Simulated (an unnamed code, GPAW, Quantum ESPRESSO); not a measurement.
# Graphene with a substitutional Mn in every 14 sites: bands and core levels, part 4 of 9

Wanted: the XPS lines and the band structure of graphene with a substitutional Mn in every 14 sites.

unnamed code, Quantum ESPRESSO 7.5 and GPAW 26.7.0; DFT, PBE, plane-wave PAW, default files, scalar-relativistic (the session's first sound run).

So far, work function, upper face (eV): step 2 (the plain sheet) 4.25; step 3 (relaxing the atoms) 3.12.

### Step 4. Bands, DOS and potential (continued)

Shapes are the site's partial DOS without matrix elements, which overweights lines from ligand s bands. Emission peaks, by row:

| line | energy (eV) | height (%) |
| --- | --- | --- |
| Mn L-alpha | -5.45 | 21.79 |
| Mn L-alpha | -2.8 | 100 |
| C K | -8.2 | 61.53 |
| C K | -7.1 | 87.28 |
| C K | -6.65 | 90.37 |
| C K | -5.85 | 89.04 |
| C K | -5.45 | 87.19 |
| C K | -4.1 | 100 |
| C K | -3.2 | 53.57 |
| C K | -2.6 | 49.14 |
| C K, E along x | -12.45 | 40.43 |
| C K, E along x | -11.95 | 43.77 |
| C K, E along x | -9.6 | 53.22 |
| C K, E along x | -8.25 | 85.17 |
| C K, E along x | -6.65 | 93.93 |
| C K, E along x | -5.9 | 83.14 |
| C K, E along x | -5.45 | 74.02 |
| C K, E along x | -4.1 | 86.3 |
| C K, E along y | -12.45 | 40.43 |
| C K, E along y | -11.95 | 43.77 |
| C K, E along y | -9.6 | 53.21 |
| C K, E along y | -8.25 | 85.17 |
| C K, E along y | -6.65 | 93.94 |
| C K, E along y | -5.9 | 83.1 |
| C K, E along y | -5.45 | 74.05 |
| C K, E along y | -4.1 | 86.23 |
| C K, E along z | -7.15 | 95.11 |
| C K, E along z | -5.4 | 113.6 |
| C K, E along z | -4.15 | 128.2 |
| C K, E along z | -3.2 | 98.74 |
| C K, E along z | -2.5 | 101.9 |
| C K, E along z | -1.95 | 118.9 |
| C K, E along z | -0.4 | 51.78 |

The broadened DOS, unweighted empty DOS by E, zero at the Fermi level; read off at these points:

| E (eV) | broadened DOS, unweighted empty DOS (states/eV/cell) |
| --- | --- |
| -0.93 | 2.6e-5 |
| -0.72 | 0.00116 |
| -0.53 | 0.0236 |
| -0.23 | 0.535 |
| -0.03 | 1.76 |
| 0.17 | 3.00 |
| 0.28 | 3.11 |
| 0.38 | 2.85 |
| 0.68 | 2.24 |
| 0.88 | 3.56 |
| 1.07 | 5.19 |
| 1.27 | 6.16 |
| 1.38 | 6.30 |
| 1.57 | 5.81 |
| 1.77 | 5.17 |
| 1.98 | 5.50 |
| 2.17 | 5.93 |
| 2.48 | 4.38 |
| 2.67 | 2.93 |
| 2.88 | 2.26 |
| 3.08 | 2.49 |
| 3.38 | 3.70 |
| 3.58 | 4.48 |
| 3.77 | 4.96 |

Recipe: projected DOS times atomic cross section and asymmetry factor (linear light, 10° from the polarisation), occupied states only, Fermi edge at 300 K, a Lorentzian width of 0.05 eV growing by 0.03 eV per eV of binding energy, and a resolution of 0.2 eV. Each atom is damped by exp[−depth/(λ cos θ)], θ = 0° from the normal, λ from the universal curve. Curves are cut 10 eV under the photon energy, above any shell that the free atom's threshold puts out of reach, or at the lower edge of the window: 11.2 eV at 21.2 eV, 21.4 eV at 100 eV, 21.4 eV at 900 eV, 21.4 eV at 1486.7 eV and 21.4 eV at 8047.8 eV. A star in tables and legends marks shells that hold the states left over by the projection (0.6 % of the filled ones), a stand-in for orbitals that the files don't project on. Matrix elements of the solid and inelastic losses aren't modelled, nor non-dipole terms, which matter above 3 keV.

Share of each shell in the spectrum's area (%), by photon energy:

| shell | 21.2 eV | 100 eV | 900 eV | 1486.7 eV | 8047.8 eV |
| --- | --- | --- | --- | --- | --- |
| Mn 4s | 0.0 | 0.2 | 1.8 | 3.0 | 12.6 |
| Mn 3d | 3.1 | 40.5 | 30.5 | 20.7 | 2.8 |
| C 2s | 2.0 | 27.2 | 62.1 | 72.4 | 83.7 |
| C 2p | 94.9 | 32.1 | 5.2 | 3.4 | 0.6 |

Cross sections used, in Mb an electron:

| shell | 21.2 eV | 100 eV | 900 eV | 1486.7 eV | 8047.8 eV |
| --- | --- | --- | --- | --- | --- |
| Mn 4s | 0.060 | 0.025 | 7.8e-4 | 3.0e-4 | 7.0e-6 |
| Mn 3d | 1.2 | 0.71 | 0.0017 | 2.8e-4 | 2.9e-7 |
| C 2s | 0.58 | 0.18 | 0.0012 | 3.1e-4 | 2.0e-6 |
| C 2p | 2.7 | 0.079 | 6.3e-5 | 9.8e-6 | 1.2e-8 |

The largest force component on a free atom is 0.017 eV/Å, so the atoms are at rest for these settings too. At the Fermi level the DOS is 2.11 states/eV a cell, and on the broadened curves Mn 3d holds 58 % of the total there.

### Step 5. The same cell in Quantum ESPRESSO

This step: DFT, PBE, plane waves, ultrasoft GBRV pseudopotentials, scalar-relativistic (Quantum ESPRESSO 7.5).

The main run's cell is run in Quantum ESPRESSO, with other potentials, to see which digits hang on the program.

The input, scf.in:

```
&control
  calculation = 'scf'
  prefix = 'pes'
  outdir = './tmp'
  pseudo_dir = './pp'
  tprnfor = .true.
  tefield = .true.
  dipfield = .true.
/
&system
  ibrav = 0
  nat = 14
  ntyp = 3
  ecutwfc = 40.0
  ecutrho = 200.0
  occupations = 'smearing'
  nbnd = 48
  smearing = 'fd'
  degauss = 0.0022
  nspin = 2
  starting_magnetization(1) = 0.267
  starting_magnetization(3) = 0.075
  edir = 3
  emaxpos = 0.98
  eopreg = 0.04
  eamp = 0.0
/
&electrons
  conv_thr = 8.4e-08
  mixing_beta = 0.3
  electron_maxstep = 120
  mixing_mode = 'local-TF'
/
ATOMIC_SPECIES
Mn 54.9380 mn_pbe_v1.5.uspp.F.UPF
C 12.0110 c_pbe_v1.2.uspp.F.UPF
C1 12.0110 c_pbe_v1.2.uspp.F.UPF
CELL_PARAMETERS angstrom
 6.167500000 2.136484671 0.000000000
 -4.934000000 4.272969342 0.000000000
 0.000000000 0.000000000 14.641820361
ATOMIC_POSITIONS crystal
Mn 0.237035475 0.047402379 0.555814039
C 0.616694837 0.523459097 0.474032544
C1 0.525704514 0.905033874 0.475698291
C1 0.094405507 0.617262574 0.475376817
C 0.761349504 0.951439113 0.474014460
C1 0.186306876 0.248822973 0.486695408
C 0.903790289 0.380976301 0.470873214
C1 0.489108580 0.098484353 0.486602625
C1 0.949477662 0.190412608 0.475445670
C1 0.805955797 0.759130565 0.475661796
C1 0.667530109 0.335313975 0.475405853
C 0.333390660 0.668086964 0.474012578
C1 0.035996793 0.795697842 0.486461397
C1 0.379796617 0.478834441 0.475769654
K_POINTS automatic
12 12 1 0 0 0
```

Started as:

```
$ OMP_NUM_THREADS=1 mpirun -n 8 pw.x -nk 8 -in scf.in > scf.out
```

Numbers of over 12 decimals in the logs are rounded to 6 here.

What it wrote:

```text
Program PWSCF v.7.5 starts

     This program is part of the open-source Quantum ESPRESSO suite
     for quantum simulation of materials; please cite
         "P. Giannozzi et al., J. Phys.:Condens. Matter 21 395502 (2009);
         "P. Giannozzi et al., J. Phys.:Condens. Matter 29 465901 (2017);
         "P. Giannozzi et al., J. Chem. Phys. 152 154105 (2020);
          URL
     in publications or presentations arising from this work. More details at

     Parallel version (MPI & OpenMP), running on       8 processor cores
     Number of MPI processes:                 8
     Threads/MPI process:                     1

     MPI processes distributed on     1 nodes
     82977 MiB available memory on the printing compute node when the environment starts

     Current dimensions of program PWSCF are:
     Max number of different atomic species (ntypx) = 10
     Max number of k-points (npk) =  40000
     Max angular momentum in pseudopotentials (lmaxx) =  4
     Presently no symmetry can be used with electric field

     K-points division:     npool     =       8
     Subspace diagonalization in iterative solution of the eigenvalue problem:
     a serial algorithm will be used

     G-vector sticks info
     --------------------
     sticks:   dense  smooth     PW     G-vecs:    dense   smooth      PW
     Sum        2095    1663    499               174119   124521   19675

     Using Slab Decomposition

     bravais-lattice index     =            0
     lattice parameter (alat)  =      12.3344  a.u.
     unit-cell volume          =    3645.5130 (a.u.)^3
     number of atoms/cell      =           14
     number of atomic types    =            3
     number of electrons       =        67.00
     number of Kohn-Sham states=           48
     kinetic-energy cutoff     =      40.0000  Ry
     charge density cutoff     =     200.0000  Ry
     scf convergence threshold =      8.4E-08
     mixing beta               =       0.3000
     number of iterations used =            8  local-TF  mixing
     Exchange-correlation= SLA  PW   PBE  PBE
                           (   1   4   3   4   0   0   0)

     celldm(1)=  12.334372  celldm(2)=   0.000000  celldm(3)=   0.000000
     celldm(4)=   0.000000  celldm(5)=   0.000000  celldm(6)=   0.000000

     crystal axes: (cart. coord. in units of alat)
               a(1) = (   0.944911   0.327327   0.000000 )
               a(2) = (  -0.755929   0.654654   0.000000 )
               a(3) = (   0.000000   0.000000   2.243246 )

     reciprocal axes: (cart. coord. in units 2 pi/alat)
               b(1) = (  0.755929  0.872872 -0.000000 )
               b(2) = ( -0.377964  1.091089  0.000000 )
               b(3) = (  0.000000 -0.000000  0.445783 )

     PseudoPot. # 1 for Mn read from file:
     ./pp/mn_pbe_v1.5.uspp.F.UPF
     Pseudo is Ultrasoft + core correction, Zval = 15.0
     Generated by new atomic code, or converted to UPF format
     Using radial grid of  859 points,  6 beta functions with:
                l(1) =   0
                l(2) =   0
                l(3) =   1
                l(4) =   1
                l(5) =   2
                l(6) =   2
     Q(r) pseudized with  8 coefficients,  rinner =    0.950   0.950   0.950
                                                       0.950   0.950

     PseudoPot. # 2 for C  read from file:
     ./pp/c_pbe_v1.2.uspp.F.UPF
     Pseudo is Ultrasoft + core correction, Zval =  4.0
     Generated by new atomic code, or converted to UPF format
     Using radial grid of  721 points,  4 beta functions with:
                l(1) =   0
                l(2) =   0
                l(3) =   1
                l(4) =   1
     Q(r) pseudized with  8 coefficients,  rinner =    1.100   1.100   1.100

     PseudoPot. # 3 for C  read from file:
     ./pp/c_pbe_v1.2.uspp.F.UPF
     Pseudo is Ultrasoft + core correction, Zval =  4.0
     Generated by new atomic code, or converted to UPF format
     Using radial grid of  721 points,  4 beta functions with:
                l(1) =   0
                l(2) =   0
                l(3) =   1
                l(4) =   1
     Q(r) pseudized with  8 coefficients,  rinner =    1.100   1.100   1.100

     atomic species   valence    mass     pseudopotential
     Mn               15.00    54.93800     Mn( 1.00)
     C                 4.00    12.01100     C ( 1.00)
     C1                4.00    12.01100     C ( 1.00)

     Starting magnetic structure
     atomic species   magnetization
     Mn              0.267
     C               0.000
     C1              0.075

     No symmetry found

   Cartesian axes

     site n.     atom                  positions (alat units)
         1        Mn     tau(   1) = (   0.1881446   0.1086202   1.2468276  )
         2        C      tau(   2) = (   0.1870240   0.5445452   1.0633716  )
         3        C1     tau(   3) = (  -0.1873972   0.7645609   1.0671083  )
         4        C1     tau(   4) = (  -0.3774018   0.4349947   1.0663871  )
         5        C      tau(   5) = (   0.0001873   0.8720732   1.0633310  )
         6        C1     tau(   6) = (  -0.0120490   0.2238761   1.0917775  )
         7        C      tau(   7) = (   0.5660105   0.5452423   1.0562845  )
         8        C1     tau(   8) = (   0.3877170   0.2245715   1.0915694  )
         9        C1     tau(   9) = (   0.7532337   0.4354438   1.0665416  )
        10        C1     tau(  10) = (   0.1877079   0.7607786   1.0670264  )
        11        C1     tau(  11) = (   0.3772831   0.4380150   1.0664523  )
        12        C      tau(  12) = (  -0.1900017   0.5464933   1.0633268  )
        13        C1     tau(  13) = (  -0.5674773   0.5326892   1.0912526  )
        14        C1     tau(  14) = (  -0.0030907   0.4377883   1.0672684  )

     number of k points=    74  Fermi-Dirac smearing, width (Ry)=  0.0022
                       cart. coord. in units 2pi/alat
        k(    1) = (   0.0000000   0.0000000   0.0000000), wk =   0.0069444
        k(    2) = (  -0.0314970   0.0909241   0.0000000), wk =   0.0138889
        k(    3) = (  -0.0629941   0.1818482   0.0000000), wk =   0.0138889
        k(    4) = (  -0.0944911   0.2727724   0.0000000), wk =   0.0138889
        k(    5) = (  -0.1259882   0.3636965   0.0000000), wk =   0.0138889
        k(    6) = (  -0.1574852   0.4546206   0.0000000), wk =   0.0138889
        k(    7) = (   0.1889822  -0.5455447   0.0000000), wk =   0.0069444
        k(    8) = (   0.0629941   0.0727393   0.0000000), wk =   0.0138889
[...]
estimated scf accuracy    <       0.00001328 Ry

     total magnetization       =     2.94 Bohr mag/cell
     absolute magnetization    =     3.58 Bohr mag/cell

     iteration # 16     ecut=    40.00 Ry     beta= 0.30
     Davidson diagonalization with overlap
     ethr =  1.98E-08,  avg # of iterations =  2.0

     negative rho (up, down):  2.755E-03 2.222E-03

[...]

     total energy              =    -360.17501016 Ry
     estimated scf accuracy    <       0.00000721 Ry

     total magnetization       =     2.94 Bohr mag/cell
     absolute magnetization    =     3.58 Bohr mag/cell

     iteration # 17     ecut=    40.00 Ry     beta= 0.30
     Davidson diagonalization with overlap
     ethr =  1.08E-08,  avg # of iterations =  1.5

     negative rho (up, down):  2.803E-03 2.301E-03

     Adding external electric field

     Computed dipole along edir(3) :
        Dipole                0.3998 Ry au,          1.0162 Debye
        Dipole field          0.0014 Ry au,

        Potential amp.       -0.0732 Ry
        Total length         26.5623 bohr

     Adding external electric field

     Computed dipole along edir(3) :
        Dipole                0.3998 Ry au,          1.0162 Debye
        Dipole field          0.0014 Ry au,

        Potential amp.       -0.0732 Ry
        Total length         26.5623 bohr

     total energy              =    -360.17500965 Ry
     estimated scf accuracy    <       0.00000397 Ry

     total magnetization       =     2.94 Bohr mag/cell
     absolute magnetization    =     3.58 Bohr mag/cell

     iteration # 18     ecut=    40.00 Ry     beta= 0.30
     Davidson diagonalization with overlap
     ethr =  5.92E-09,  avg # of iterations =  2.0

     negative rho (up, down):  2.855E-03 2.381E-03

     Adding external electric field

     Computed dipole along edir(3) :
        Dipole                0.4005 Ry au,          1.0180 Debye
        Dipole field          0.0014 Ry au,

        Potential amp.       -0.0733 Ry
        Total length         26.5623 bohr

     Adding external electric field

     Computed dipole along edir(3) :
        Dipole                0.4005 Ry au,          1.0180 Debye
        Dipole field          0.0014 Ry au,

        Potential amp.       -0.0733 Ry
        Total length         26.5623 bohr

     total energy              =    -360.17500875 Ry
     estimated scf accuracy    <       0.00000081 Ry

     total magnetization       =     2.94 Bohr mag/cell
     absolute magnetization    =     3.58 Bohr mag/cell

     iteration # 19     ecut=    40.00 Ry     beta= 0.30
     Davidson diagonalization with overlap
     ethr =  1.21E-09,  avg # of iterations =  2.0

     negative rho (up, down):  2.862E-03 2.396E-03

     Adding external electric field

     Computed dipole along edir(3) :
        Dipole                0.4001 Ry au,          1.0171 Debye
        Dipole field          0.0014 Ry au,

        Potential amp.       -0.0733 Ry
        Total length         26.5623 bohr

     Adding external electric field

     Computed dipole along edir(3) :
        Dipole                0.4001 Ry au,          1.0171 Debye
        Dipole field          0.0014 Ry au,

        Potential amp.       -0.0733 Ry
        Total length         26.5623 bohr

     total energy              =    -360.17500883 Ry
     estimated scf accuracy    <       0.00000015 Ry

     total magnetization       =     2.94 Bohr mag/cell
     absolute magnetization    =     3.58 Bohr mag/cell

     iteration # 20     ecut=    40.00 Ry     beta= 0.30
     Davidson diagonalization with overlap
     ethr =  2.19E-10,  avg # of iterations =  2.0

     negative rho (up, down):  2.841E-03 2.382E-03

     Adding external electric field

     Computed dipole along edir(3) :
        Dipole                0.4003 Ry au,          1.0176 Debye
        Dipole field          0.0014 Ry au,

        Potential amp.       -0.0733 Ry
        Total length         26.5623 bohr

     Adding external electric field

     Computed dipole along edir(3) :
        Dipole                0.4003 Ry au,          1.0176 Debye
        Dipole field          0.0014 Ry au,

        Potential amp.       -0.0733 Ry
        Total length         26.5623 bohr

     Magnetic moment per site  (integrated on atomic sphere of radius R)
     atom   1 (R=0.115)  charge= 11.6833  magn=  2.1043
     atom   2 (R=0.089)  charge=  1.6839  magn= -0.0011
     atom   3 (R=0.089)  charge=  1.6618  magn=  0.0223
     atom   4 (R=0.089)  charge=  1.6602  magn=  0.0263
     atom   5 (R=0.089)  charge=  1.6842  magn= -0.0011
     atom   6 (R=0.089)  charge=  1.6386  magn= -0.0496
     atom   7 (R=0.089)  charge=  1.6828  magn= -0.0164
     atom   8 (R=0.089)  charge=  1.6396  magn= -0.0495
     atom   9 (R=0.089)  charge=  1.6601  magn=  0.0263
     atom  10 (R=0.089)  charge=  1.6624  magn=  0.0223
     atom  11 (R=0.089)  charge=  1.6626  magn=  0.0263
     atom  12 (R=0.089)  charge=  1.6857  magn= -0.0011
     atom  13 (R=0.089)  charge=  1.6391  magn= -0.0494
     atom  14 (R=0.089)  charge=  1.6628  magn=  0.0223

     End of self-consistent calculation

     Number of k-points >= 100: set verbosity='high' to print the bands.

     the Fermi energy is    -0.8166 ev

!    total energy              =    -360.17500860 Ry
     estimated scf accuracy    <       0.00000003 Ry
     smearing contrib. (-TS)   =      -0.00031880 Ry
     internal energy E=F+TS    =    -360.17468979 Ry

     The total energy is F=E-TS. E is the sum of the following terms:
     one-electron contribution =   -1584.46124363 Ry
     hartree contribution      =     800.49422519 Ry
     xc contribution           =     -73.89396520 Ry
     ewald contribution        =     497.68574137 Ry
     electric field correction =       0.00055248 Ry

     total magnetization       =     2.94 Bohr mag/cell
     absolute magnetization    =     3.58 Bohr mag/cell

     convergence has been achieved in  20 iterations

     negative rho (up, down):  2.841E-03 2.382E-03

     Forces acting on atoms (cartesian axes, Ry/au):

     atom    1 type  1   force =    -0.00013282    0.00011653    0.00144714
     atom    2 type  2   force =    -0.00002611   -0.00035279   -0.00037217
     atom    3 type  3   force =    -0.00041124   -0.00103629    0.00037245
     atom    4 type  3   force =     0.00064000    0.00015555   -0.00027370
     atom    5 type  2   force =     0.00049618    0.00003190   -0.00035506
     atom    6 type  3   force =    -0.00038824    0.00054909   -0.00043741
     atom    7 type  2   force =    -0.00004753    0.00017169    0.00040749
     atom    8 type  3   force =     0.00085326    0.00010285   -0.00051518
     atom    9 type  3   force =     0.00015016   -0.00054190   -0.00012911
     atom   10 type  3   force =    -0.00058894    0.00055688    0.00029999
     atom   11 type  3   force =    -0.00054178    0.00036054   -0.00010589
     atom   12 type  2   force =    -0.00033490    0.00045333   -0.00026807
     atom   13 type  3   force =    -0.00030820   -0.00068791   -0.00031640
     atom   14 type  3   force =     0.00064016    0.00012054    0.00024591

     Total force =     0.003091     Total SCF correction =     0.000194

     XML data file, charge density, pseudopotentials, collected wavefunctions

     Called by init_run:

     Called by electrons:

     Called by c_bands:

     Called by *egterg:

     Called by h_psi:

     General routines

     Parallel routines

=------------------------------------------------------------------------------=
   JOB DONE.
=------------------------------------------------------------------------------=
```

Numbers from this step:

```
free energy            : -4900.4306 eV
Fermi energy           : -0.8166 eV
absolute magnetization : 3.58 μB
magnetization          : 2.94 μB
```

The cell carries a net spin moment of 2.94 μB and an absolute one of 3.58 μB.

[end of part 4 of 9]

[Logs are printed without paths, hosts, clocks, repeated set-up lines and the standing remarks that a program may print on its own settings, such as how far it seeks lower states.]

[Hosts, paths, dates, database ids (printed as entryN), source tags and the programs' standing remarks are cut or masked in the printed files.]

[Maps of the electrostatic potential energy from the unnamed code leave out the sawtooth potential of an applied field or a dipole correction, so their vacuum need not be flat; work functions include it.]
